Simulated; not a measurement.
Computed with DFT PBE, scalar-relativistic, plane waves, PAW. All cells share a 420 eV cutoff and Γ-centred k meshes spaced about 0.3 Å⁻¹ or finer (0.25 for metals, 2π included). No spin polarisation.

All energies are static (0 K, no zero-point motion).

Compare these two cells of SnBi5O2, each relaxed at this level.

A.

```
Sn Bi O
1.0
     5.57563    0.00000    0.00000
    -2.78781    4.82863    0.00000
     0.00000    0.00000    8.20242
Sn Bi O
1 5 2
Direct
  0.00000 0.00000 0.72996
  0.33333 0.66667 0.48608
  0.66667 0.33333 0.48608
  0.33333 0.66667 0.02119
  0.66667 0.33333 0.02119
  0.00000 0.00000 0.33452
  0.33333 0.66667 0.75706
  0.66667 0.33333 0.75706
```

B.

```
Sn Bi O
1.0
     5.52483    0.00000    0.00000
    -2.76241    4.78464    0.00000
     0.00000    0.00000    7.99920
Sn Bi O
1 5 2
Direct
  0.00000 0.00000 0.50000
  0.33333 0.66667 0.22396
  0.33333 0.66667 0.77604
  0.66667 0.33333 0.77604
  0.66667 0.33333 0.22396
  0.00000 0.00000 0.00000
  0.33333 0.66667 0.50000
  0.66667 0.33333 0.50000
```

Task: Which is lower in energy, and by how much?

Result: A is lower, by 21 meV/atom. A has space group P6mm (No. 183), 27.6 Å³/atom and no gap on its mesh; B has space group P6/mmm (No. 191), 26.4 Å³/atom and no gap. Counting Bi or Sn atoms around O (for each partner element, those within 1.25 times its shortest distance or 1.15 times the sum of covalent radii, where it is the nearest in units of that sum or under 1.3), A and B both have O 2. The lower one is the more open, so pressure narrows the difference. Both come from trial cells of a structure search, whose lowest cell (C2, 28.2 Å³/atom) lies 129 meV/atom below the lower of the two.

The k mesh leaves some 4 meV/atom of noise in the energy of each metallic cell. These runs have no spin–orbit coupling, which can matter for Bi. In P6mm, P6/mmm an odd number of electrons in the primitive cell allows no gap without spin; a larger cell or a magnetic state could open one. A magnetic state wasn't ruled out in cells without spin, among them P6/mmm. Cells relaxed within their symmetry can be saddle points. Some types were kept out of the candidates beforehand, so the set may lack a known form.

Run times: 3 of the runs behind this (PBE cell relaxation; inputs of 8 atoms) took 65 s to 5.9 min of wall time each, on one thread of Intel Xeon 6975P-C (Granite Rapids). Launch command: `dft run input.yaml --threads 1 --pin off --max-ram 2560MiB --backend cpu --events-out ev --progress --plain --runs-dir out`. The hosts were shared, and the program was a development build.
